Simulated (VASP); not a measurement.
Runs of VASP 6.6.1 on YHg. It takes space group Fm-3m (No. 225, cubic). The conventional cell has a = 6.234 Å, b = 6.234 Å, c = 6.234 Å, α = 90.00°, β = 90.00°, γ = 90.00°. Around Y (site symmetry m-3m) lie 6 Hg at 3.12 Å. Around Hg (site symmetry m-3m) lie 6 Y at 3.12 Å. The cell was built by a generator and needn't be a form met in nature.

```tsv
task	level	spin	cell	k mesh	cutoff (eV)	smearing	atoms held fixed (from 0)	other keys	gap on the mesh (eV)	pressure (GPa)
single point	PBE+dDsC	off	atoms moved at random, drawn with an rms of 0.15 Å	7 × 7 × 7	520	gaussian 0.01 eV	-	MAXMIX = 40	none	-2.7
relaxation of cell and atoms	PBE	off	relaxed	7 × 7 × 7	600	methfessel-paxton 0.1 eV	-	-	none	0.0
single point	PBE	off	as given	7 × 7 × 7	520	fermi-dirac 0.05 eV	-	-	none	(a)
relaxation of the atoms	PW91+D3(BJ)	off	atoms relaxed	7 × 7 × 7	520	methfessel-paxton 0.2 eV	[0]	-	none	-3.3
single point	r2SCAN+D4	SOC, no magnetisation	as given	5 × 5 × 5	520	fermi-dirac 0.02 eV	-	BMIX = 2	-	-4.0
```

Alike in all rows: potentials or basis VASP PAW PBE potentials, release 64 (Y_sv, Hg).

**Question.** Estimate the missing entries.

**Answer.** (a) -1.9.

Caveats: pairwise dispersion overbinds metals, which lowers pressure and volume (some runs); the PAW data sets were made with another functional, which shifts forces and pressure a little (some runs); the relaxation stopped at its first step, so nothing moved (some runs).

A k mesh can miss the band edges, and rows without SOC leave out spin-orbit coupling on Hg, Y.

A gap of «none» marks a metal or a gap under the smearing width.

Time and hardware: 5 timed runs behind this (inputs of 2 atoms) took 17 s to 11 min of wall time each (median 74 s), on one MPI rank of Intel Xeon Platinum 8488C (Sapphire Rapids). Of these: PW91+D3(BJ) relaxation, 17 s; PBE single point, 18 s; PBE cell relaxation, 74 s; r2SCAN+D4 single point with spin-orbit coupling, 11 min. The times give a sense of scale, and aren't a controlled comparison. The hosts were shared with other jobs, which can slow a run.
